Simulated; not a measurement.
Below is a relaxed structure of Sn₃GeO₈. The cell was found from a structure generator's guess, not taken from experiment.

Method: DFT PBE, scalar-relativistic, plane waves, PAW. Cutoff 420 eV, Γ-centred mesh, Gaussian smearing, no spin polarisation.

```yaml
crystal:
  lattice:
    - [-3.15602, 3.35519, 3.36373]
    - [3.15602, -3.35519, 3.36373]
    - [3.15602, 3.35519, -3.36373]
  atoms:
    - { symbol: Sn, position: [0.00000, 0.50000, 0.50000] }
    - { symbol: Sn, position: [0.50000, 0.25070, 0.75070] }
    - { symbol: Sn, position: [0.50000, 0.74930, 0.24930] }
    - { symbol: Ge, position: [0.00000, 0.00000, 0.00000] }
    - { symbol: O, position: [0.70140, 0.00000, 0.70140] }
    - { symbol: O, position: [0.69661, 0.50000, 0.19661] }
    - { symbol: O, position: [0.18676, 0.95384, 0.76708] }
    - { symbol: O, position: [0.18676, 0.41968, 0.23292] }
    - { symbol: O, position: [0.29860, 0.00000, 0.29860] }
    - { symbol: O, position: [0.30339, 0.50000, 0.80339] }
    - { symbol: O, position: [0.81324, 0.58032, 0.76708] }
    - { symbol: O, position: [0.81324, 0.04616, 0.23292] }
```

Formation energies are uncorrected and refer to the elements' standard structures at the same level (O₂ as a molecule). The references include grey tin.

Task: Find its symmetry and describe it.

Result: Immm (No. 71), with Sn and Ge ordered on rutile sites. Conventional cell: a = 6.312 Å, b = 6.710 Å, c = 6.727 Å. Around Sn on a site of symmetry mmm lie 6 O at 2.04–2.10 Å; Sn on a site of symmetry 2mm is surrounded by 6 O at 2.05–2.11 Å; around Ge lie 6 O at 1.93–2.00 Å; around O on a site of symmetry m2m lie 1 Ge at 2.00 Å and 2 Sn at 2.08 Å; 2 more sites not described.

Task: What is its formation energy per atom?

Result: −1.574 eV/atom. Whether it is stable depends on the other phases of the system, which aren't compared here.

Task: Is it a metal?

Result: No, the gap on the 6×6×6 mesh is 0.67 eV.

The last run used a 6×6×6 mesh for its 12-atom cell and Gaussian smearing of 0.02 eV. Kohn–Sham gaps at this level usually fall short of measured ones. Symmetry constrained the relaxation, so the result can be a saddle point.

Wall time of the runs with 12 atoms in the input, where recorded: PBE single point, 28 s; PBE cell relaxation (2 runs), 2.4 to 3.6 min each. They ran on one thread of Intel Xeon at 2.5 GHz (Skylake/Cascade Lake). Launch command: `dft run input.yaml --threads 1 --pin off --max-ram 2560MiB --backend cpu --events-out ev --progress --plain --runs-dir out`. Each time covers all that its run computed. The hosts were shared with other jobs. The program was a development build.
